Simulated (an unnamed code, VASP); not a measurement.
# Cross-check of WC3 (W(110)/C(100) interface) between VASP and the unnamed code, part 2 of 2

Wanted: the spread between two codes on one cell, functional and k mesh. Of the first pair: The structure shown is the start of the unnamed-code relaxation below; VASP solves that cell, so the two are compared at the walk's first step.

VASP 6.6.1 and the unnamed code.

So far: The starting structure; the unnamed code: relaxation, LDA; VASP: single point, LDA, start cell, pair 1.

### Step 4. Differences

Known differences besides the potentials themselves: the data sets hold 624 valence electrons in the unnamed code (on its default PAW (the set named soft_2) files) and 432 in VASP; the cutoff is 420 eV in the unnamed code and 520 eV in VASP (PREC = Accurate, projectors in real space); VASP's log shows a relativistic correction to its local exchange, the unnamed code's none. Total energies have different zeros and are not compared.

Forces on 10 of the 96 atoms, those with the largest forces and the largest differences (eV/Å; atoms numbered as in POSCAR):

```
atom        unnamed x, y, z           VASP x, y, z
  W4   -0.219, 0.185, 1.573   -0.214, 0.149, 1.714
 W13  -0.078, -0.199, 1.214  -0.084, -0.195, 1.369
 W16   0.172, -0.249, 0.863   0.190, -0.201, 1.005
 C26  -1.024, 0.962, -3.088  -1.023, 0.962, -3.104
 C42  1.099, -0.107, -2.903  1.105, -0.113, -2.912
 C50   1.194, 0.105, -2.924   1.201, 0.095, -2.940
 C58  -1.428, 0.839, -2.543  -1.442, 0.833, -2.552
 C66  -2.248, 0.267, -1.988  -2.260, 0.273, -2.000
 C82  -0.100, 0.003, -3.222  -0.092, 0.003, -3.244
 C96  -0.067, 0.167, -3.345  -0.074, 0.167, -3.321
```

The forces differ by 33 meV/Å r.m.s., which is 3.1 % of the r.m.s. force of 1.076 eV/Å (both taken over all components). Where the cell holds vacuum, a pressure given here is an average over it and none of the material.

### Step 5. The unnamed code: relaxation, LDA

This run makes the geometry at which the two programs are then compared.

The structure compared here is the end of the unnamed-code relaxation.

This is the run of step 2 again, met here at its other cell.

### Step 6. VASP: single point, LDA, relaxed atoms in a fixed cell, pair 2

The same cell, functional (in two slightly different forms), mesh and smearing now go to VASP, with its own data sets.

File INCAR:

```
SYSTEM = WC3
PREC = Accurate
ENCUT = 520
EDIFF = 1E-06
NELM = 120
ISMEAR = 0
SIGMA = 0.025
LREAL = Auto
ALGO = Normal
GGA = PW92
NBANDS = 288
LASPH = .TRUE.
LORBIT = 11
LWAVE = .FALSE.
LCHARG = .FALSE.
ISIF = 2
GGA_COMPAT = .FALSE.
KPAR = 4
```

File POSCAR:

```
WC3
1.0
    7.9761000000      0.0000000000      0.0000000000
   -2.3927900000      7.1784000000      0.0000000000
    0.0000000000      0.0000000000     24.8297300000
W C
24 72
Direct
    0.2497300000      0.7313700000      0.2641700000
    0.3733200000      0.6044300000      0.3472600000
    0.2379700000      0.7289500000      0.4339900000
    0.6230300000      0.8565600000      0.2640300000
    0.7477600000      0.7313500000      0.3472900000
    0.6019700000      0.8523500000      0.4365600000
    0.1217700000      0.3550300000      0.2639300000
    0.2507700000      0.2299000000      0.3497500000
    0.1400100000      0.3608900000      0.4385200000
    0.5001400000      0.4797000000      0.2641600000
    0.6257100000      0.3529600000      0.3473300000
    0.5162000000      0.4807700000      0.4350900000
    0.8718000000      0.6035800000      0.2634600000
    0.0004400000      0.4786200000      0.3464800000
    0.8786300000      0.6044000000      0.4335800000
    0.9983800000      0.9800600000      0.2639800000
    0.1197900000      0.8563400000      0.3468300000
    0.9810600000      0.9731400000      0.4393300000
    0.3713400000      0.1053800000      0.2639600000
    0.4965400000      0.9824600000      0.3481700000
    0.3637700000      0.1002300000      0.4403500000
    0.7502400000      0.2298700000      0.2635100000
    0.8712700000      0.1047800000      0.3498300000
    0.7626500000      0.2360200000      0.4393100000
    0.2165900000      0.5531400000      0.5037500000
    0.0524100000      0.1673700000      0.5377700000
    0.0516600000      0.3326700000      0.5753200000
    0.2162500000      0.3868700000      0.6105800000
    0.2191900000      0.2214900000      0.6476600000
    0.0514800000      0.5082400000      0.6830300000
[... 60 atom lines left out ...]
    0.3834100000      0.4427300000      0.5745400000
    0.5494000000      0.4979800000      0.6093900000
    0.5520100000      0.3344800000      0.6476700000
    0.3743200000      0.6121500000      0.6783400000
    0.3794000000      0.4492900000      0.7186100000
    0.5491600000      0.5769700000      0.7433500000
```

File KPOINTS:

```
Automatic mesh
0
Gamma
2 2 1
0 0 0
```

PAW data sets: W and C (LDA family, release 64).

Command:

```console
$ mpirun -np 8 vasp_std
```

Numbers of over 12 decimals in the logs are rounded to 6 here.

Output:

```text
[banner, memory and clock lines left out]
running    8 mpi-ranks, on    1 nodes
[...]
[... a notice as in an earlier step ...]

 [... a notice as in an earlier step ...]

 LDA part: xc-table for (Slater(with rela. corr.)+PW92), standard interpolation
 POSCAR, INCAR and KPOINTS ok, starting setup
[...]
entering main loop
       N       E                     dE             d eps       ncg     rms          rms(c)
DAV:   1     0.254874888544E+04    0.25487E+04   -0.19989E+05  2320   0.133E+03
DAV:   2    -0.737209452834E+03   -0.32860E+04   -0.30819E+04  2992   0.323E+02
DAV:   3    -0.106512322905E+04   -0.32791E+03   -0.31741E+03  2792   0.976E+01
DAV:   4    -0.108036851001E+04   -0.15245E+02   -0.15087E+02  3224   0.210E+01
[...]
DAV:  40    -0.101420447317E+04   -0.31286E-05   -0.86436E-08  1504   0.482E-04    0.503E-04
DAV:  41    -0.101420447459E+04   -0.14241E-05   -0.47969E-08  1392   0.301E-04    0.485E-04
DAV:  42    -0.101420447538E+04   -0.79040E-06   -0.27542E-08  1344   0.196E-04
   1 F= -.10142045E+04 E0= -.10142010E+04  d E =-.692666E-02
```

Hardware: 8 MPI ranks of AMD EPYC 7R43 (Zen 3), shared host.

Parts of OUTCAR (step 6):

```text
  FREE ENERGIE OF THE ION-ELECTRON SYSTEM (eV)
  ---------------------------------------------------
  free  energy   TOTEN  =     -1014.2044753802 eV

  energy  without entropy=    -1014.1975487235  energy(sigma->0) =    -1014.20101205
```

### Step 7. Side by side

What differs besides the data sets and the points named for the pairs above, as far as they apply: the data sets hold 624 valence electrons in the unnamed code (on its default PAW (the set named soft_2) files) and 432 in VASP. Total energies have different zeros and are not compared.

Forces on 7 of the 96 atoms, those with the largest forces and the largest differences (eV/Å; atoms numbered as in POSCAR):

```
atom        unnamed x, y, z           VASP x, y, z
  W1  -0.004, -0.001, 0.002    0.006, 0.007, 0.234
  W4  -0.019, -0.003, 0.018   -0.011, 0.002, 0.242
  W7   0.004, -0.015, 0.003   -0.047, 0.000, 0.224
 W10    0.011, 0.001, 0.004   0.026, -0.006, 0.238
 W13   -0.004, 0.009, 0.011  -0.006, -0.004, 0.234
 W16   0.011, 0.004, -0.022   0.052, -0.012, 0.204
 W19  0.006, -0.002, -0.010   0.003, -0.008, 0.204
```

The forces differ by 51 meV/Å r.m.s., where the r.m.s. force is 0.011 eV/Å in the unnamed code and 0.052 eV/Å in VASP: the atoms lie near their places of rest in the unnamed code, so a percentage would say little (all taken over all components). Where the cell holds vacuum, a pressure given here is an average over it and none of the material.

### Step 8. What came out

- r.m.s. force difference (single point, LDA, start cell, pair 1): 3.1 % of the r.m.s. force
- r.m.s. force difference (single point, LDA, relaxed atoms in a fixed cell, pair 2): 51 meV/Å

In words: The r.m.s. force difference is 51 meV/Å (single point, LDA, relaxed atoms in a fixed cell, pair 2), beyond the 12 meV/Å picked in this series as the mark of a large difference. The data sets hold unlike numbers of valence electrons (624 in the unnamed code and 432 in VASP), so part of the differences may come from the potentials. What causes the difference of the single point, LDA, start cell, pair 1 pair stays open here. What causes the difference of the single point, LDA, relaxed atoms in a fixed cell, pair 2 pair stays open here. Such differences can come from data sets, numerical settings and the points named under the comparisons, not from the functional's error against experiment.

[Lines on the potential files, build, host, timing and source positions are cut from VASP's logs without a mark.]

[Logs are printed without paths, hosts, clocks, repeated set-up lines and the standing remarks that a program may print on its own settings, such as how far it seeks lower states.]

[Hosts, paths, dates, database ids (printed as entryN), source tags and the programs' standing remarks are cut or masked in the printed files.]

[VASP runs that did not converge can be left out without a line of their own.]
